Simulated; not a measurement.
# ZnGaAsSe: a trial structure relaxed, part 2 of 2

Aim: relax ZnGaAsSe from this start, CaGaSiH type (P3m1, No. 156), and see where it ends.

DFT PBE, scalar-relativistic, plane waves, PAW.

## 4. Relaxing cell and atoms

File input.yaml:

```yaml
crystal:
  lattice:
    - [3.9898594293, 0.0, 0.0]
    - [-1.9949297146, 3.4553196233, 0.0]
    - [0.0, 0.0, 6.5863416871]
  atoms:
    - { symbol: Zn, position: [0.3333333333, 0.6666666667, 0.0589512717] }
    - { symbol: Ga, position: [0.0, 0.0, 0.536443472] }
    - { symbol: As, position: [0.6666666667, 0.3333333333, 0.3970256748] }
    - { symbol: Se, position: [0.0, 0.0, 0.9230795816] }
basis:
  ecutwfc: 420
kpoints:
  mp_grid: { grid: [12, 12, 6] }
hamiltonian:
  xc: pbe
scf:
  occupations: { method: gaussian, width: 0.02 }
output:
  forces: true
  stress: true
  eigenvalues: true
relax:
  adjacent_minimum: "off"
  f_tol: 0.01
  max_steps: 80
  cell: { stress_tol: 0.05 }
```

Run with:

```sh
> dft run input.yaml --threads 1 --pin off --max-ram 2560MiB --backend cpu --events-out ev --progress --plain --runs-dir out
```

The program printed:

```text
Warning: RAYON_NUM_THREADS=1 ignored (pool sized by the plan → 1); use --threads N
Engine: dft, aarch64-unknown-linux-gnu
Pseudopotentials: kind: paw
Pseudopotential: Zn, paw, valence charge 12, recommended cutoff 420 eV (normal), Zn.paw
Pseudopotential: Ga, paw, valence charge 13, recommended cutoff 420 eV (normal), Ga.paw
Pseudopotential: As, paw, valence charge 15, recommended cutoff 420 eV (normal), As.paw
Pseudopotential: Se, paw, valence charge 16, recommended cutoff 420 eV (normal), Se.paw
Functional definition: PBE
  parameter kappa = 0.804
  parameter beta = 0.06672455060314922
  exchange = pbe_x(kappa = kappa, mu = beta*pi^2/3)
  correlation = pbe_c(beta = beta)
Crystal: 4 atoms, lattice volume = 90.801 Å³
Basis set: ecut = 420 eV, 1763 PW (Γ), exchange–correlation on 54×54×90 points (8 copies of the dense FFT grid, shifted against one another)
Bands: 34, of which v1, the nominal top of the filled ones, is band 28 counted from 1 (27 counted from 0)
Symmetry: 6 space group operations
Space group: P3m1 (ITA 156), of the structure as read, at distance tolerance 4.5e-5 Å
k-points: 100 of 864 (time reversal used)
Non-local potential: Zn, projectors of the file, l = 0: 2, l = 1: 2, l = 2: 3, l = 3: 1
Non-local potential: Ga, projectors of the file, l = 0: 2, l = 1: 2, l = 2: 3, l = 3: 1
Non-local potential: As, projectors of the file, l = 0: 2, l = 1: 2, l = 2: 3, l = 3: 1
Non-local potential: Se, projectors of the file, l = 0: 2, l = 1: 2, l = 2: 3, l = 3: 1
PAW form: soft (Blöchl's): semilocal exchange-correlation on the pseudo side does not see the compensation charge
PAW one-centre angular grid: Zn, 590 points (default); XC on 64 Gauss nodes
PAW one-centre angular grid: Ga, 590 points (default); XC on 64 Gauss nodes
PAW one-centre angular grid: As, 590 points (default); XC on 64 Gauss nodes
PAW one-centre angular grid: Se, 590 points (default); XC on 64 Gauss nodes
Initial density: superposition of atomic densities (neutral atoms: chi_scale 0, normalization atom), corrected by the library's trained network
Initial wavefunctions: pseudopotential atomic-orbital guess
Functional: x = pbe(κ = 0.804, μ = 0.2195149727645171), c = pbe(β = 0.06672455060314922)
SCF iter   1: F=—  HF=-17428.557642 eV  |F-HF|=—  |Δ(HF+E_count)|=         —  Δρ=1.58e-3  dr2=4.82e-3  ethr=1.77e-3  ⟨swp⟩=6.1  Hψ=14003  notcnv=0
preconditioner: auto → Resta (q_TF=auto, 2.517 Å⁻¹)  ε∞=4.5  [insulator: Δε(μ)=0.202 eV  Ē_g=12.584 eV  σ=0.020 eV  W_gap=1.00  n_scr=22 (ndim 8)  ℏωp=23.4 eV  f_vac=0.062  D(μ)=0.00/eV (n_scr^D=0)  ε∞_Penn≈4.5]
SCF iter   2: F=—  HF=-17428.556317 eV  |F-HF|=—  |Δ(HF+E_count)|=   1.33e-3  Δρ=9.88e-4  dr2=1.24e-3  ethr=8.60e-6  ⟨swp⟩=2.0  Hψ=6481  notcnv=0  defer=144
SCF iter   3: F=—  HF=-17428.556385 eV  |F-HF|=—  |Δ(HF+E_count)|=   6.87e-5  Δρ=5.23e-4  dr2=2.52e-4  ethr=2.21e-6  ⟨swp⟩=2.0  Hψ=5993  notcnv=0  defer=144
SCF iter   4: F=—  HF=-17428.556287 eV  |F-HF|=—  |Δ(HF+E_count)|=   9.82e-5  Δρ=2.09e-4  dr2=4.84e-5  ethr=4.50e-7  ⟨swp⟩=2.0  Hψ=5604  notcnv=0  defer=144
SCF iter   5: F=—  HF=-17428.556310 eV  |F-HF|=—  |Δ(HF+E_count)|=   2.29e-5  Δρ=1.01e-4  dr2=7.37e-6  ethr=8.64e-8  ⟨swp⟩=2.0  Hψ=5734  notcnv=0  defer=144
SCF iter   6: F=—  HF=-17428.556305 eV  |F-HF|=—  |Δ(HF+E_count)|=   5.29e-6  Δρ=4.43e-5  dr2=1.54e-6  ethr=1.32e-8  ⟨swp⟩=2.0  Hψ=5554  notcnv=0  defer=144
SCF iter   7: F=—  HF=-17428.556305 eV  |F-HF|=—  |Δ(HF+E_count)|=   6.16e-8  Δρ=1.92e-5  dr2=2.32e-7  ethr=2.74e-9  ⟨swp⟩=2.0  Hψ=5554  notcnv=0  defer=144
SCF iter   8: F=-17428.556305 eV  HF=-17428.556305 eV  |F-HF|=4.22e-8  |Δ(HF+E_count)|=   5.15e-8  Δρ=7.33e-6  dr2=4.28e-8  ethr=1.79e-10  ⟨swp⟩=7.9  Hψ=14312  notcnv=0
SCF 1 converged in 8 iterations: F = -17428.556305 eV  dr2 = 4.28e-8
relax step   1: F+E_penalty+E_count = -17428.55630474 eV  Δ(F+E_penalty+E_count) = +0.000e0 eV  max|allowed force component| = 3.097e-2 eV/Å  Δτ_max = 0.0000 Å  P = +0.099 GPa  Ω = 90.801 Å³  (8 SCF iters, dr2 threshold 1.00e-7 eV, accepted)
Crystal: 4 atoms, lattice volume = 91.535 Å³
Basis set: ecut = 420 eV, 1775 PW (Γ), exchange–correlation on 54×54×90 points (8 copies of the dense FFT grid, shifted against one another)
Initial density: handed on by an earlier stage of this run
Initial wavefunctions: those handed on with the density
iter 1 solved again at ethr=3.23e-6 eV; its pass at ethr=3.10e-3 eV (dr2=1.81e-3 eV) is discarded
SCF iter   1: F=—  HF=-17428.556357 eV  |F-HF|=—  |Δ(HF+E_count)|=         —  Δρ=1.87e-3  dr2=1.80e-3  ethr=3.23e-6  ⟨swp⟩=2.0  Hψ=16541  notcnv=0
preconditioner: auto → Resta (q_TF=auto, 2.514 Å⁻¹)  ε∞=4.4  [insulator: Δε(μ)=0.151 eV  Ē_g=12.568 eV  σ=0.020 eV  W_gap=1.00  n_scr=22 (ndim 8)  ℏωp=23.3 eV  f_vac=0.057  D(μ)=0.00/eV (n_scr^D=0)  ε∞_Penn≈4.4]
SCF iter   2: F=—  HF=-17428.555876 eV  |F-HF|=—  |Δ(HF+E_count)|=   4.80e-4  Δρ=8.96e-4  dr2=3.70e-4  ethr=3.21e-6  ⟨swp⟩=2.0  Hψ=4865  notcnv=0
SCF iter   3: F=—  HF=-17428.555811 eV  |F-HF|=—  |Δ(HF+E_count)|=   6.54e-5  Δρ=1.24e-4  dr2=1.20e-5  ethr=6.61e-7  ⟨swp⟩=2.0  Hψ=6776  notcnv=0
SCF iter   4: F=—  HF=-17428.555820 eV  |F-HF|=—  |Δ(HF+E_count)|=   9.26e-6  Δρ=8.19e-5  dr2=4.53e-6  ethr=2.14e-8  ⟨swp⟩=2.0  Hψ=6197  notcnv=0
SCF iter   5: F=—  HF=-17428.555820 eV  |F-HF|=—  |Δ(HF+E_count)|=   8.19e-7  Δρ=3.28e-5  dr2=7.01e-7  ethr=8.09e-9  ⟨swp⟩=2.0  Hψ=4472  notcnv=0
SCF iter   6: F=-17428.555819 eV  HF=-17428.555819 eV  |F-HF|=7.12e-8  |Δ(HF+E_count)|=   2.30e-7  Δρ=9.13e-6  dr2=8.80e-8  ethr=6.53e-10  ⟨swp⟩=5.3  Hψ=14681  notcnv=0
SCF 2 converged in 6 iterations: F = -17428.555819 eV  dr2 = 8.80e-8
relax step   2: F+E_penalty+E_count = -17428.55581938 eV  Δ(F+E_penalty+E_count) = +4.854e-4 eV  max|allowed force component| = 7.706e-2 eV/Å  Δτ_max = 0.0182 Å  P = -0.089 GPa  Ω = 91.535 Å³  energy of the carried Pulay correction = -1.920e-4 eV  (6 SCF iters, dr2 threshold 3.66e-7 eV, rejected (line search))
Crystal: 4 atoms, lattice volume = 91.083 Å³
iter 1 solved again at ethr=1.39e-6 eV; its pass at ethr=3.10e-3 eV (dr2=7.80e-4 eV) is discarded
SCF iter   1: F=—  HF=-17428.557215 eV  |F-HF|=—  |Δ(HF+E_count)|=         —  Δρ=1.27e-3  dr2=8.12e-4  ethr=1.39e-6  ⟨swp⟩=2.6  Hψ=16329  notcnv=0
preconditioner: auto → Resta (q_TF=auto, 2.516 Å⁻¹)  ε∞=4.4  [insulator: Δε(μ)=0.154 eV  Ē_g=12.583 eV  σ=0.020 eV  W_gap=1.00  n_scr=22 (ndim 8)  ℏωp=23.3 eV  f_vac=0.059  D(μ)=0.00/eV (n_scr^D=0)  ε∞_Penn≈4.4]
SCF iter   2: F=—  HF=-17428.556993 eV  |F-HF|=—  |Δ(HF+E_count)|=   2.22e-4  Δρ=5.98e-4  dr2=1.51e-4  ethr=1.39e-6  ⟨swp⟩=2.1  Hψ=4043  notcnv=0
SCF iter   3: F=—  HF=-17428.556965 eV  |F-HF|=—  |Δ(HF+E_count)|=   2.84e-5  Δρ=1.02e-4  dr2=7.03e-6  ethr=2.70e-7  ⟨swp⟩=2.0  Hψ=5121  notcnv=0
SCF iter   4: F=—  HF=-17428.556971 eV  |F-HF|=—  |Δ(HF+E_count)|=   5.49e-6  Δρ=6.98e-5  dr2=2.89e-6  ethr=1.25e-8  ⟨swp⟩=2.0  Hψ=6193  notcnv=0
SCF iter   5: F=—  HF=-17428.556972 eV  |F-HF|=—  |Δ(HF+E_count)|=   1.13e-6  Δρ=1.43e-5  dr2=2.50e-7  ethr=5.16e-9  ⟨swp⟩=2.0  Hψ=4319  notcnv=0
SCF iter   6: F=—  HF=-17428.556972 eV  |F-HF|=—  |Δ(HF+E_count)|=   4.05e-8  Δρ=5.98e-6  dr2=3.58e-8  ethr=4.47e-10  ⟨swp⟩=2.0  Hψ=6200  notcnv=0
SCF iter   7: F=—  HF=-17428.556972 eV  |F-HF|=—  |Δ(HF+E_count)|=   1.72e-8  Δρ=2.07e-6  dr2=4.80e-9  ethr=6.39e-11  ⟨swp⟩=2.0  Hψ=6200  notcnv=0
SCF iter   8: F=—  HF=-17428.556972 eV  |F-HF|=—  |Δ(HF+E_count)|=   5.14e-9  Δρ=6.28e-7  dr2=3.45e-10  ethr=8.57e-12  ⟨swp⟩=2.0  Hψ=5200  notcnv=0
SCF iter   9: F=—  HF=-17428.556972 eV  |F-HF|=—  |Δ(HF+E_count)|=  2.18e-11  Δρ=3.17e-7  dr2=9.32e-11  ethr=1.00e-12  ⟨swp⟩=2.0  Hψ=6199  notcnv=0
SCF iter  10: F=-17428.556972 eV  HF=-17428.556972 eV  |F-HF|=7.28e-12  |Δ(HF+E_count)|=  2.91e-11  Δρ=1.00e-7  dr2=1.21e-11  ethr=1.00e-12  ⟨swp⟩=4.1  Hψ=11619  notcnv=0
SCF 3 converged in 10 iterations: F = -17428.556972 eV  dr2 = 1.21e-11
relax step   3: F+E_penalty+E_count = -17428.55697172 eV  Δ(F+E_penalty+E_count) = -6.670e-4 eV  max|allowed force component| = 1.003e-2 eV/Å  Δτ_max = 0.0063 Å  P = +0.022 GPa  Ω = 91.083 Å³  energy of the carried Pulay correction = -7.391e-5 eV  (10 SCF iters, accepted)
Crystal: 4 atoms, lattice volume = 91.123 Å³
iter 1 solved again at ethr=1.45e-8 eV; its pass at ethr=3.10e-3 eV (dr2=8.12e-6 eV) is discarded
SCF iter   1: F=—  HF=-17428.556978 eV  |F-HF|=—  |Δ(HF+E_count)|=         —  Δρ=8.17e-5  dr2=8.54e-6  ethr=1.45e-8  ⟨swp⟩=2.0  Hψ=15626  notcnv=0
preconditioner: auto → Resta (q_TF=auto, 2.516 Å⁻¹)  ε∞=4.4  [insulator: Δε(μ)=0.158 eV  Ē_g=12.579 eV  σ=0.020 eV  W_gap=1.00  n_scr=22 (ndim 8)  ℏωp=23.3 eV  f_vac=0.059  D(μ)=0.00/eV (n_scr^D=0)  ε∞_Penn≈4.4]
SCF iter   2: F=—  HF=-17428.556980 eV  |F-HF|=—  |Δ(HF+E_count)|=   1.85e-6  Δρ=3.93e-5  dr2=1.92e-6  ethr=1.45e-8  ⟨swp⟩=1.9  Hψ=3632  notcnv=0
SCF iter   3: F=—  HF=-17428.556979 eV  |F-HF|=—  |Δ(HF+E_count)|=   4.74e-7  Δρ=1.40e-5  dr2=2.41e-7  ethr=3.43e-9  ⟨swp⟩=2.0  Hψ=5182  notcnv=0
SCF iter   4: F=—  HF=-17428.556979 eV  |F-HF|=—  |Δ(HF+E_count)|=   7.05e-8  Δρ=7.12e-6  dr2=5.91e-8  ethr=4.30e-10  ⟨swp⟩=2.0  Hψ=6175  notcnv=0
SCF iter   5: F=-17428.556979 eV  HF=-17428.556979 eV  |F-HF|=3.50e-9  |Δ(HF+E_count)|=   7.73e-9  Δρ=2.55e-6  dr2=8.31e-9  ethr=2.00e-11  ⟨swp⟩=3.1  Hψ=13612  notcnv=0
SCF 4 converged in 5 iterations: F = -17428.556979 eV  dr2 = 8.31e-9
relax step   4: F+E_penalty+E_count = -17428.55697905 eV  Δ(F+E_penalty+E_count) = -7.335e-6 eV  max|allowed force component| = 2.063e-3 eV/Å  Δτ_max = 0.0007 Å  P = +0.002 GPa  Ω = 91.123 Å³  energy of the carried Pulay correction = -8.444e-5 eV  (5 SCF iters, dr2 threshold 1.12e-8 eV, accepted)
Initial wavefunctions: pseudopotential atomic-orbital guess (no wavefunctions were taken with the density)
iter 1 solved again at ethr=1.26e-7 eV; its pass at ethr=3.10e-3 eV (dr2=7.04e-5 eV) is discarded
SCF iter   1: F=—  HF=-17428.556080 eV  |F-HF|=—  |Δ(HF+E_count)|=         —  Δρ=2.37e-4  dr2=1.11e-6  ethr=1.26e-7  ⟨swp⟩=2.9  Hψ=22627  notcnv=0
preconditioner: auto → Resta (q_TF=auto, 2.516 Å⁻¹)  ε∞=4.4  [insulator: Δε(μ)=0.159 eV  Ē_g=12.579 eV  σ=0.020 eV  W_gap=1.00  n_scr=22 (ndim 8)  ℏωp=23.3 eV  f_vac=0.059  D(μ)=0.00/eV (n_scr^D=0)  ε∞_Penn≈4.4]
SCF iter   2: F=—  HF=-17428.556819 eV  |F-HF|=—  |Δ(HF+E_count)|=   7.39e-4  Δρ=1.20e-4  dr2=2.85e-7  ethr=1.99e-9  ⟨swp⟩=2.0  Hψ=4737  notcnv=0
SCF iter   3: F=—  HF=-17428.557063 eV  |F-HF|=—  |Δ(HF+E_count)|=   2.44e-4  Δρ=5.31e-6  dr2=7.75e-9  ethr=5.09e-10  ⟨swp⟩=2.0  Hψ=4659  notcnv=0
SCF iter   4: F=—  HF=-17428.557064 eV  |F-HF|=—  |Δ(HF+E_count)|=   2.93e-7  Δρ=1.70e-6  dr2=1.53e-9  ethr=1.38e-11  ⟨swp⟩=2.0  Hψ=6200  notcnv=0
SCF iter   5: F=—  HF=-17428.557064 eV  |F-HF|=—  |Δ(HF+E_count)|=   1.02e-8  Δρ=4.90e-7  dr2=3.52e-10  ethr=2.73e-12  ⟨swp⟩=2.0  Hψ=4405  notcnv=0
SCF iter   6: F=—  HF=-17428.557064 eV  |F-HF|=—  |Δ(HF+E_count)|=  9.97e-10  Δρ=2.46e-7  dr2=1.16e-10  ethr=1.00e-12  ⟨swp⟩=2.0  Hψ=5582  notcnv=0
SCF iter   7: F=-17428.557064 eV  HF=-17428.557064 eV  |F-HF|=1.09e-11  |Δ(HF+E_count)|=  1.42e-10  Δρ=8.52e-8  dr2=1.29e-11  ethr=1.00e-12  ⟨swp⟩=4.0  Hψ=11786  notcnv=0
SCF 5 converged in 7 iterations: F = -17428.557064 eV  dr2 = 1.29e-11
relax step   5: F+E_penalty+E_count = -17428.55706359 eV  Δ(F+E_penalty+E_count) = -8.454e-5 eV  max|allowed force component| = 2.094e-3 eV/Å  Δτ_max = 0.0000 Å  P = +0.002 GPa  Ω = 91.123 Å³  stress off target by 3.86e-3 GPa  SCF on the basis re-selected at this cell (its energy is not comparable with the rows above)  (7 SCF iters)
basis re-selected at this cell: Δ(F+E_penalty+E_count) = -8.454e-5 eV, ΔP = +0.000 GPa vs the last step (what re-selecting the basis moved, of the pressure what is left beyond the Pulay correction that the steps carried, after the strain that the cell walked since its last selection, with what the two solves' SCF thresholds leave and, on support functions, any second-order correction that the steps lacked; it is no measure of the basis error at this ecutwfc). This SCF's stress stands 3.86e-3 GPa from its target on what of the cell is left free (relax.cell.stress_tol is 5.00e-2 GPa) and its largest allowed force component is 2.09e-3 eV/Å (relax.f_tol is 1.00e-2 eV/Å): within both
SCF converged after 7 iterations
Free energy (F): -17428.557064 eV
Harris-Foulkes:  -17428.557064 eV  (|F-HF|=1.09e-11)
Internal energy: -17428.557064 eV  (E = F + TS)
E sigma→0 (E₀):  -17428.557064 eV
Fermi energy:    7.743742 eV
--- Per-component energies (eV) ---
  E_band       = -694.081733
  E_kinetic    = 466.692586
  E_local      = -8155.828636  (includes V_loc(G=0)·N_el)
  E_nonlocal   = -226.406580
  E_hartree    = 3933.265301
  E_xc         = -388.261513
  E_vxc        = -285.446261  (∫ρ·V_xc dr)
  E_paw        = -7564.614953  (= ΣΔE_a)
  E_vpaw       = -359.622553  (= ΣTr[D̂ρ^β])
  E_aug_tail   = -0.001038  (compensation charges beyond the density's cutoff)
  E_ewald      = -5493.402231
  E_smearing   = -0.000000  (= −TS)
  E_closure    = -0.000000  (closes the sum)
  Σ components = -17428.557064   (vs F -17428.557064, Δ=0.00e0)
--- Forces (eV/Å), atoms counted from 1 ---
  atom   1  Zn     0.00000000    -0.00000000    -0.00002956
  atom   2  Ga     0.00000000    -0.00000000    -0.00209384
  atom   3  As    -0.00000000     0.00000000     0.00117936
  atom   4  Se    -0.00000000     0.00000000     0.00094512
  max |Σ_I F_I| component: 1.08e-6 eV/Å
--- Stress (GPa, compression-positive) ---
        0.001467       0.000000       0.000000
        0.000000       0.001467      -0.000000
        0.000000      -0.000000       0.003857
  P = ⅓ Tr σ = 0.0023 GPa (0.023 kbar)
--- Band table (eV; the first three rows and the last of 100) ---
  k-point 0: bands = ["-40.0232", "-40.0143", "-40.0143", "-39.9944", "-39.9944", "-27.0516", "-27.0516", "-27.0231", "-27.0231", "-27.0150", "-6.9987", "-6.8821", "-6.8821", "-6.8306", "-6.8306", "-5.9942", "-3.5535", "0.4025", "0.4025", "0.5093", "0.6819", "0.6819", "1.8408", "6.4139", "6.4139", "7.2604", "7.6646", "7.6646", "7.9893", "9.4087", "12.2133", "12.2133", "12.4286", "13.6012"]
  k-point 1: bands = ["-40.0232", "-40.0143", "-40.0143", "-39.9944", "-39.9944", "-27.0517", "-27.0517", "-27.0231", "-27.0231", "-27.0150", "-6.9976", "-6.8821", "-6.8821", "-6.8306", "-6.8306", "-5.9756", "-3.6220", "0.4027", "0.4027", "0.5202", "0.6819", "0.6819", "2.0804", "6.3035", "6.4198", "6.4198", "7.6630", "7.6630", "8.7280", "9.5278", "12.1122", "12.1122", "12.3544", "13.6356"]
  k-point 2: bands = ["-40.0232", "-40.0143", "-40.0143", "-39.9944", "-39.9944", "-27.0517", "-27.0517", "-27.0231", "-27.0231", "-27.0150", "-6.9954", "-6.8822", "-6.8822", "-6.8306", "-6.8306", "-5.9362", "-3.7552", "0.4032", "0.4032", "0.5356", "0.6818", "0.6818", "2.7378", "5.0579", "6.4317", "6.4317", "7.6595", "7.6595", "9.2449", "9.8381", "11.9461", "11.9461", "12.3750", "13.5978"]
  k-point 99: bands = ["-40.0230", "-40.0144", "-40.0144", "-39.9943", "-39.9942", "-27.0509", "-27.0507", "-27.0234", "-27.0233", "-27.0141", "-6.9513", "-6.9409", "-6.8812", "-6.8312", "-6.8175", "-5.2782", "-2.0061", "0.5033", "0.5302", "0.6458", "0.6781", "0.8346", "1.4239", "2.3882", "3.6531", "4.0818", "5.3910", "7.4378", "9.3216", "10.0256", "12.0155", "12.5381", "14.1929", "14.4055"]
--- Relaxed structure (4 steps of the walk, 3 accepted, 1 SCFs on fresh bases) ---
  F+E_penalty+E_count = -17428.55706359 eV   max|allowed force component| = 2.094e-3 eV/Å   (the final SCF, on the basis selected at the relaxed cell)
  cell:  # Å, volume = 91.1229 Å³
    - [3.9858072874085475, -2.8838180378365696e-11, -2.9686854452657607e-44]
    - [-1.992903643679299, 3.4518103654993646, 3.553393151552993e-33]
    - [0.0, 6.773284094126854e-33, 6.6231458959284355]
  atoms:
    - { symbol: Zn, position: [0.3333333333333333, 0.6666666666666665, 0.05842132514276353] }
    - { symbol: Ga, position: [-5.335793005311857e-34, -1.179790051295785e-33, 0.5370338627047986] }
    - { symbol: As, position: [0.6666666666666666, 0.33333333333333326, 0.39792481571953947] }
    - { symbol: Se, position: [5.526469269131732e-34, 8.639407462258258e-34, 0.9221199965328977] }
```

It took 2.5 min on 1 thread of Arm Neoverse V2, shared host; peak memory 0.53 GiB.

Step by step:

| step | E - E(step 1) (eV/cell) | largest force component (eV/Å) | pressure (GPa) | volume (Å³) |
| --- | --- | --- | --- | --- |
| 1 | 0.0000 | 0.0310 | 0.10 | 90.80 |
| 2 | 0.0005 | 0.0771 | -0.09 | 91.53 |
| 3 | -0.0007 | 0.0100 | 0.02 | 91.08 |
| 4 | -0.0007 | 0.0021 | 0.00 | 91.12 |
| 5 | -0.0008 | 0.0021 | 0.00 | 91.12 |

Step 1 is the start. Step 5 repeats the geometry before it on a plane-wave basis chosen anew for that cell, so its energy need not be comparable with the rows above. Step 2 was tried and not accepted.

|  | before | after | change |
| --- | --- | --- | --- |
| a (Å) | 3.990 | 3.986 | -0.1 % |
| b (Å) | 3.990 | 3.986 | -0.1 % |
| c (Å) | 6.586 | 6.623 | +0.6 % |
| volume (Å³/atom) | 22.70 | 22.78 | +0.4 % |
| shortest distance (Å) | 2.471 | 2.472 | 0.0 % |
| space group (0.01 Å) | P3m1 | P3m1 | same |

Forces and stress were held to the start's 6 operations: a distortion of lower symmetry was not tested.

## 5. Changed: xc_grid 4

Edit input.yaml of step 4 so:

```diff
@@ -12,2 +12,3 @@
   ecutwfc: 420
+  xc_grid: 4
 kpoints:
@@ -20,4 +21,4 @@
   forces: true
+  eigenvalues: true
   stress: true
-  eigenvalues: true
 relax:
```

Run with:

```sh
> dft run input.yaml --threads 1 --pin off --max-ram 2560MiB --backend cpu --events-out ev --progress --plain --runs-dir out
```

The program printed, cut to the lines that bear on the results:

```text
Warning: RAYON_NUM_THREADS=1 ignored (pool sized by the plan → 1); use --threads N
[...]
Pseudopotentials: kind: paw
Pseudopotential: Zn, paw, valence charge 12, recommended cutoff 420 eV (normal), Zn.paw
Pseudopotential: Ga, paw, valence charge 13, recommended cutoff 420 eV (normal), Ga.paw
Pseudopotential: As, paw, valence charge 15, recommended cutoff 420 eV (normal), As.paw
Pseudopotential: Se, paw, valence charge 16, recommended cutoff 420 eV (normal), Se.paw
Functional definition: PBE
[...]
Crystal: 4 atoms, lattice volume = 90.801 Å³
Basis set: ecut = 420 eV, 1763 PW (Γ), exchange–correlation on 108×108×180 points (64 copies of the dense FFT grid, shifted against one another)
Bands: 34, of which v1, the nominal top of the filled ones, is band 28 counted from 1 (27 counted from 0)
Symmetry: 6 space group operations
[...]
        0.001468       0.000000       0.000000
        0.000000       0.001468      -0.000000
        0.000000      -0.000000       0.003860
  P = ⅓ Tr σ = 0.0023 GPa (0.023 kbar)
--- Band table (eV; the first three rows and the last of 100) ---
[...]
--- Relaxed structure (4 steps of the walk, 3 accepted, 1 SCFs on fresh bases) ---
  F+E_penalty+E_count = -17428.55706482 eV   max|allowed force component| = 2.095e-3 eV/Å   (the final SCF, on the basis selected at the relaxed cell)
  cell:  # Å, volume = 91.1229 Å³
    - [3.9858073006408694, -2.8838180506185567e-11, 2.2795027694641664e-34]
    - [-1.99290365029546, 3.4518103769588917, 6.756677840922533e-34]
    - [3.7629356078482517e-34, 1.5051742431393007e-33, 6.623145877319449]
  atoms:
    - { symbol: Zn, position: [0.33333333333333326, 0.6666666666666665, 0.05842132287533893] }
    - { symbol: Ga, position: [-1.7219266540123208e-34, -4.087461595039457e-34, 0.5370338653763768] }
    - { symbol: As, position: [0.6666666666666667, 0.33333333333333326, 0.39792481712325345] }
    - { symbol: Se, position: [3.666090903021168e-34, 6.688573519162564e-34, 0.9221199947250304] }
```

It took 2.5 min on 1 thread of Arm Neoverse V2, shared host; peak memory 0.59 GiB.

| run | ending | energy change | pressure (GPa) | gap (eV) | force (eV/Å) | cycles | time |
| --- | --- | --- | --- | --- | --- | --- | --- |
| step 4 | converged | 0 | 0.0 | 0.16 | 0.00 | - | 2.5 min |
| variant | converged | 0.0 meV/atom | 0.0 | 0.16 | 0.00 | - | 2.5 min |

Changing the numerical grids leaves the energy as it was (0.0 meV/atom).

## 6. Results

What follows sums up all 2 parts. Changes of volume or cell count from the first structure of part 1.

Formation energies count from the elements, computed with the same settings in runs not shown here.

```
                          quantity                                                                       value
                              cell  a = 3.986 Å, b = 3.986 Å, c = 6.623 Å, α = 90.00°, β = 90.00°, γ = 120.00°
                       space group                                                              P3m1 (No. 156)
                            volume                                                               22.78 Å³/atom
                   gap on the mesh                                                                     0.16 eV
formation energy from the elements                                                              -0.323 eV/atom
```

The space group stayed P3m1, and from the first guess the volume went from 24.69 to 22.78 Å³/atom. With -0.32 eV/atom it lies under the elements, which doesn't yet make it stable against other compounds of them.

These are semilocal Kohn-Sham gaps, which aren't the measured quantity. Such gaps usually fall short of the measured ones.
